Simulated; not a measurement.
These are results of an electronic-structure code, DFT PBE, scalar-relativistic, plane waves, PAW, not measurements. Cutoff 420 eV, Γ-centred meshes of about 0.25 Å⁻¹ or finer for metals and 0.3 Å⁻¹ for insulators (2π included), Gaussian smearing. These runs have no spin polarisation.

All energies are static (0 K, no zero-point motion).

Two relaxed structures of Hg₃IrN₂:

A.

```
Hg Ir N
1.0
     3.27894   -6.67318    0.00000
     3.27894    6.67318    0.00000
     0.00000    0.00000    3.06336
Hg Ir N
3 1 2
Direct
  0.24012 0.75988 0.00000
  0.75988 0.24012 0.00000
  0.50000 0.50000 0.00000
  0.00000 0.00000 0.50000
  0.18436 0.18436 0.00000
  0.81564 0.81564 0.00000
```

B.

```
Hg Ir N
1.0
     5.32294    0.00000    0.00000
    -2.66147    4.60980    0.00000
     0.00000    0.00000    5.50842
Hg Ir N
3 1 2
Direct
  0.00000 0.00000 0.00000
  0.33333 0.66667 0.50000
  0.33333 0.66667 0.00000
  0.00000 0.00000 0.50000
  0.66667 0.33333 0.60113
  0.66667 0.33333 0.39887
```

**Question.** Which form is favoured at zero pressure, and by what margin per atom?

**Answer.** A is lower, by 152 meV/atom. A has space group Cmmm (No. 65), 22.3 Å³/atom and no gap on its mesh; B has space group P-6m2 (No. 187), 22.5 Å³/atom and no gap. Counting N atoms around Hg and Ir (those within 1.25 times the shortest such distance or 1.15 times the sum of covalent radii; a plus sign parts nearer from farther groups; the shortest distance is added where it is long for a bond; a slash parts the counts of unlike sites), A has Hg 2/2+2 from 3.4 Å, Ir 4 and B has Hg 6 from 3.1 Å/6+6 from 3.8 Å, Ir 6 from 3.1 Å. B holds N–N pairs as short as in free N₂ molecules (shortest 1.11 Å); in A the shortest N–N distance is 2.42 Å. Even the lower one lies +0.60 eV/atom against the reference forms of the elements (uncorrected), so neither is stable at this level. In A, Hg on a site of symmetry m2m has 2 Hg at 3.06 Å, 3 Hg at 3.29–3.47 Å, 2 N at 3.43 Å and 2 Ir at 3.55 Å; around Ir lie 4 N at 1.95 Å, 2 Ir at 3.06 Å and 8 Hg at 3.55–3.62 Å; N has 2 Ir at 1.95 Å, 1 Hg at 2.07 Å, 1 N at 2.42 Å, 2 N at 3.06 Å and 2 Hg at 3.43 Å; 1 more site not described. In B, Hg on its first site is surrounded by 2 Ir at 2.75 Å and 3 Hg at 3.07 Å; Ir has 2 Hg at 2.75 Å, 3 Hg at 3.07 Å and 6 N at 3.12 Å; around N lie 1 N at 1.11 Å, 3 Hg at 3.12 Å and 3 Ir at 3.12 Å; 2 more sites not described. Both come from trial cells of a structure search, whose lowest cell (P4/mmm, 24.6 Å³/atom) lies 0.50 eV/atom below the lower of the two.

Weakly bound directions are ill-defined at this level, which has no dispersion term (Cmmm), and this can change margins and order among such cells. Spin–orbit coupling, which can matter for Hg and Ir, is left out. Cells relaxed within their symmetry can be saddle points. Some types were kept out of the candidates beforehand, so the set may lack a known form.

Time and hardware: 3 of the runs behind this (PBE cell relaxation; inputs of 6 atoms) took 89 s to 3.1 min of wall time each, on one thread of Arm Neoverse V1. Launch command: `dft run input.yaml --threads 1 --pin off --max-ram 2560MiB --backend cpu --events-out ev --progress --plain --runs-dir out`. The hosts were shared, and the program was a development build.
